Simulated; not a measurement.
Below is a relaxed structure of TbTl. The cell was found from a structure generator's guess, not taken from experiment.

These are results of DFT PBE, scalar-relativistic, plane waves, PAW, and for the lanthanide a 4f-in-core norm-conserving potential, in the program, not measurements. Cutoff 690 eV, Γ-centred mesh, Gaussian smearing, no spin polarisation.

```
Tb Tl
1.0
     3.47183    0.00000    0.00000
    -1.73591    3.00669    0.00000
     0.00000    0.00000    6.40153
Tb Tl
1 1
Direct
  0.00000 0.00000 0.50000
  0.00000 0.00000 0.00000
```

The zero of energy is the elements' standard structures at the same level; no fitted shifts are applied.

(1) What space group does it have?

(2) How far does it lie from the elements in energy?

(3) Is it a metal?

Results:

(1) P6/mmm (No. 191). Conventional cell: a = 3.472 Å, c = 6.402 Å. Tb is surrounded by 2 Tl at 3.20 Å and 6 Tb at 3.47 Å; around Tl lie 2 Tb at 3.20 Å and 6 Tl at 3.47 Å.

(2) +0.20 eV/atom. A positive value: parting into the elements would lower its energy.

(3) Yes, bands cross the Fermi level on the 18×18×10 mesh.

The last run used an 18×18×10 mesh (in the run's order of axes) for its 2-atom cell and Gaussian smearing of 0.10 eV. Spin–orbit coupling, which can matter for Tl, is left out. A structure relaxed within its symmetry needn't be a true minimum. Another cell of TbTl relaxed alike, in Pm-3m, lies 0.55 eV/atom lower, so this cell isn't the stable form at this level.

The lanthanide is trivalent by construction, without f bands, f moments or other valences. The reference runs of the other elements, and any phases without the lanthanide, used 420 eV, which shifts energies against them by under 10 meV/atom. The lanthanide's reference is the lowest of its hcp, dhcp and fcc cells.

Wall-clock times with 2 atoms in the input, where recorded: PBE single point, 3.3 s; PBE cell relaxation (3 runs), 41 s to 2.4 min each. They ran on one thread of Intel Xeon at 2.5 GHz (Skylake/Cascade Lake). Launch command: `dft run input.yaml --threads 1 --pin off --max-ram 2560MiB --backend cpu --events-out ev --progress --plain --runs-dir out`. The times give a sense of scale, and aren't a controlled comparison. The hosts were shared with other jobs. The program was a development build.
